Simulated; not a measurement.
The calculation used DFT PBE, scalar-relativistic, plane waves, PAW. Cutoff 420 eV, Γ-centred meshes of about 0.25 Å⁻¹ or finer for metals and 0.3 Å⁻¹ for insulators (2π included), Gaussian smearing. Collinear spin where magnetic atoms keep a moment.

Relaxed structures of Li₃TiO₃, with energies over the first row. Coordination counts O atoms around Li and Ti (those within 1.25 times the shortest such distance or 1.15 times the sum of covalent radii; a plus sign parts nearer from farther groups; a slash parts the counts of unlike sites).

```tsv
#	form	sites	V (Å³/atom)	coordination	ΔE (meV/atom)	moments
1	Pm-3m	Li 3c; Ti 1a; O 3d	9.5	Li 4, Ti 6	0	no moments
2	I4mm	Li 4b, 2a; Ti 2a; O 4b, 2a	10.1	Li 3+1/5, Ti 5	24	ferromagnetic moments up to 0.3 μB
```

A further structure, relaxed alike (ferromagnetic moments up to 0.3 μB):

Space group Cm (No. 8). a = 5.678 Å, b = 9.490 Å, c = 3.664 Å, α = 90.00°, β = 120.77°, γ = 90.00°
| atom | site | symmetry | x | y | z |
| --- | --- | --- | --- | --- | --- |
| Li | 4b | 1 | 0.2070 | 0.7794 | 0.2703 |
| Li | 2a | m | 0.7331 | 0.0000 | 0.6122 |
| Ti | 2a | m | 0.2305 | 0.0000 | 0.7663 |
| O | 4b | 1 | 0.5253 | 0.6614 | 0.6301 |
| O | 2a | m | 0.3547 | 0.0000 | 0.3696 |

Question: Place it among the others.

Answer: It is the highest, 113 meV/atom above row 1, with space group Cm (No. 8) and 12.1 Å³/atom. Counting O atoms around Li and Ti, this cell has Li 1+2/4, Ti 4 and row 1 has Li 4, Ti 6. Li on a site of symmetry 1 is surrounded by 1 O at 1.95 Å, 3 O at 2.10–2.21 Å and 2 Ti at 2.73–2.84 Å; Li on a site of symmetry m has 1 O at 1.86 Å, 2 O at 2.23 Å, 1 Ti at 2.58 Å, 2 Li at 2.90 Å and 1 Ti at 2.95 Å; Ti has 4 O at 1.83–1.95 Å and 6 Li at 2.58–2.95 Å; O on a site of symmetry 1 has 1 Ti at 1.83 Å, 1 Li at 1.95 Å and 3 Li at 2.10–2.23 Å; 1 more site not described.

The k mesh leaves some 4 meV/atom of noise in the energy of each metallic cell. The magnetic state reached may not be the lowest. Trial moments fell under 0.15 μB along the way in Pm-3m; another start might hold them. With atoms moved at random, row 1 came back. Row 2 and the further cell had no clear such test and can be saddle points. Some structure types and database cells were kept out of the candidates from the start, so a known form may be missing.

Run times: 5 of the runs behind this (1 unconverged or failed) lasted 87 s to 16 min of wall time each (median 7.6 min), on 1 to 3 threads of Intel Xeon at 2.5 GHz (Skylake/Cascade Lake). For example: PBE phonon run, 7.6 min on 3 threads; PBE cell relaxation (3 runs, 7 atoms), 87 s to 16 min each on one thread. Launch command of the longest: `dft run input.yaml --threads 1 --pin off --max-ram 2560MiB --backend cpu --events-out ev --progress --plain --runs-dir out`. Each time covers all that its run computed. The hosts were shared, and the program was a development build.
